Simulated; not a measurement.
**Energy ranking of Be₂SbP₃ structures**

The calculation used DFT PBE, scalar-relativistic, plane waves, PAW. All cells share a 420 eV cutoff and Γ-centred k meshes spaced at most about 0.3 Å⁻¹ (about 0.25 or finer for metals, 2π included). No spin polarisation.

Formation energies are uncorrected and refer to the elements' standard structures at the same level. The references include black phosphorus.

All energies are static (0 K, no zero-point motion). Larger cells and other orderings weren't all tried, so the list isn't exhaustive. Weakly bound directions are ill-defined at this level, which has no dispersion term (Cmm2, P3m1, P-3m1), and this can change margins and order among such cells. Spin–orbit coupling, which can matter for Sb, is left out. The reference form of P is held partly by dispersion forces, which this level lacks.

Invented guesses were relaxed alike, and ends that match in structure were merged. ΔE counts from the first row. Coordination counts P atoms around Be and Sb (those within 1.25 times the shortest such distance or 1.15 times the sum of covalent radii; a plus sign parts nearer from farther groups; the shortest distance is added where it is long for a bond; a slash parts the counts of unlike sites). The ends were matched against large subsets of the Crystallography Open Database and the Materials Project, so a missing match doesn't prove that a structure is unreported.

| # | reached from | type and space group | atoms | Å³/atom | coordination | ΔE (meV/atom) | gap on mesh (eV) | in databases |
| --- | --- | --- | --- | --- | --- | --- | --- | --- |
| 1 | a relaxed cell, shaken at random and relaxed again | P1 (No. 1) | 12 | 18.8 | Be 3/4, Sb 3 | 0 | 0.00 | no match |
| 2 | a relaxed cell, shaken at random and relaxed again | P1 (No. 1) | 6 | 18.1 | Be 3/5, Sb 1+2 | 139 | 0.00 | no match |
| 3 | random cell | Cmm2 (No. 35) | 6 | 27.2 | Be 5, Sb 2 | 278 | 0.00 | no match |
| 4 | Ce2Ga3Cu type (P3m1) | P3m1 (No. 156) | 6 | 19.1 | Be 3/9 from 3.6 Å, Sb 1 | 304 | 0.00 | no match |
| 5 | TlPd2Se3 type (P-3m1) | P-3m1 (No. 164) | 12 | 17.6 | Be 4/6, Sb 3 | 322 | 0.00 | no match |
| 6 | HfCo3B2 type (P6/mmm) | P6/mmm (No. 191) | 6 | 15.1 | Be 6, Sb 12 from 3.3 Å | 518 | 0.00 | no match |
| 7 | random cell | Cmmm (No. 65) | 6 | 16.2 | Be 3, Sb 2+6 | 555 | 0.00 | no match |
| 8 | random cell | P4/mmm (No. 123) | 6 | 21.8 | Be 4 from 2.4 Å, Sb 8+8 from 4.0 Å | 587 | 0.00 | no match |
| 9 | random cell | P4/mmm (No. 123) | 6 | 21.0 | Be 4 from 2.4 Å, Sb 6 | 779 | 0.00 | no match |

The lowest: Space group P1 (No. 1), triclinic, a = 3.710 Å, b = 5.929 Å, c = 10.546 Å, α = 102.1°, β = 95.5°, γ = 91.5°. Be on its first site is surrounded by 4 P at 2.16–2.32 Å; Be on its second site is surrounded by 4 P at 2.12–2.36 Å and 1 Be at 2.38 Å; Be on its third site is surrounded by 3 P at 2.06–2.18 Å; Sb on its first site is surrounded by 3 P at 2.55–2.64 Å; around P on its first site lie 2 Be at 2.06 Å and 1 P at 2.20 Å; 7 more sites not described. Its energy over the elements is −0.06 eV/atom. It lies below the elements, which doesn't yet make it stable against other compounds or structures. An observed structure of this formula, if there is one, may be missing.

```
Be Sb P
1.0
     3.71049    0.00000    0.00000
    -0.15029    5.92693    0.00000
    -1.01090   -2.23590   10.25608
Be Sb P
4 2 6
Direct
  0.87510 0.53188 0.50779
  0.04789 0.70223 0.21852
  0.94093 0.69676 0.90168
  0.09486 0.10897 0.30173
  0.55432 0.04896 0.60217
  0.48543 0.17296 0.98889
  0.41486 0.61839 0.81943
  0.61895 0.29522 0.33443
  0.40655 0.48493 0.60837
  0.53904 0.51728 0.19223
  0.01506 0.86895 0.44059
  0.00702 0.95346 0.08418
```

The second: Space group P1 (No. 1), triclinic, a = 3.622 Å, b = 5.448 Å, c = 6.064 Å, α = 75.2°, β = 77.9°, γ = 71.4°. Around Be on its first site lie 5 P at 2.14–2.36 Å and 1 Be at 2.49 Å; Be on its second site has 3 P at 2.14–2.24 Å, 1 Be at 2.49 Å, 1 Sb at 2.51 Å and 1 Sb at 2.87 Å; around Sb lie 1 Be at 2.51 Å, 1 P at 2.56 Å, 1 Be at 2.87 Å and 2 P at 3.00–3.11 Å; P on its first site is surrounded by 1 Be at 2.14 Å, 1 P at 2.22 Å, 1 Be at 2.32 Å and 1 P at 2.36 Å; 2 more sites not described. The shortest distance is 2.06 Å (Be–P) in the first and 2.14 Å (Be–P) in the second. The first holds P–P pairs (shortest 2.20 Å); the second holds P–P units of three or more atoms (shortest 2.22 Å). Shaken at random and relaxed again, row 3 falls into row 2, 139 meV/atom lower, so it is a saddle point or a shallow minimum. Shaken at random and relaxed again, row 7 falls into row 1, 0.55 eV/atom lower, so it is a saddle point or a shallow minimum. Cells without such a test can be saddle points.

```cif
data_structure
_symmetry_space_group_name_H-M 'P1'
_symmetry_Int_Tables_number 1
_cell_length_a 3.6225
_cell_length_b 5.4475
_cell_length_c 6.0639
_cell_angle_alpha 75.170
_cell_angle_beta 77.852
_cell_angle_gamma 71.422
_cell_volume 108.56
loop_
_atom_site_label
_atom_site_type_symbol
_atom_site_symmetry_multiplicity
_atom_site_Wyckoff_symbol
_atom_site_fract_x
_atom_site_fract_y
_atom_site_fract_z
_atom_site_occupancy
Be1 Be 1 a 0.55841 0.70649 0.07653 1
Be2 Be 1 a 0.44109 0.39649 0.87750 1
Sb1 Sb 1 a 0.03491 0.25766 0.58908 1
P1 P 1 a 0.96285 0.86543 0.21997 1
P2 P 1 a 0.07062 0.79566 0.83959 1
P3 P 1 a 0.93212 0.28970 0.08590 1
```

Some structure types and database cells were kept out of the candidates from the start, so a known form may be missing.
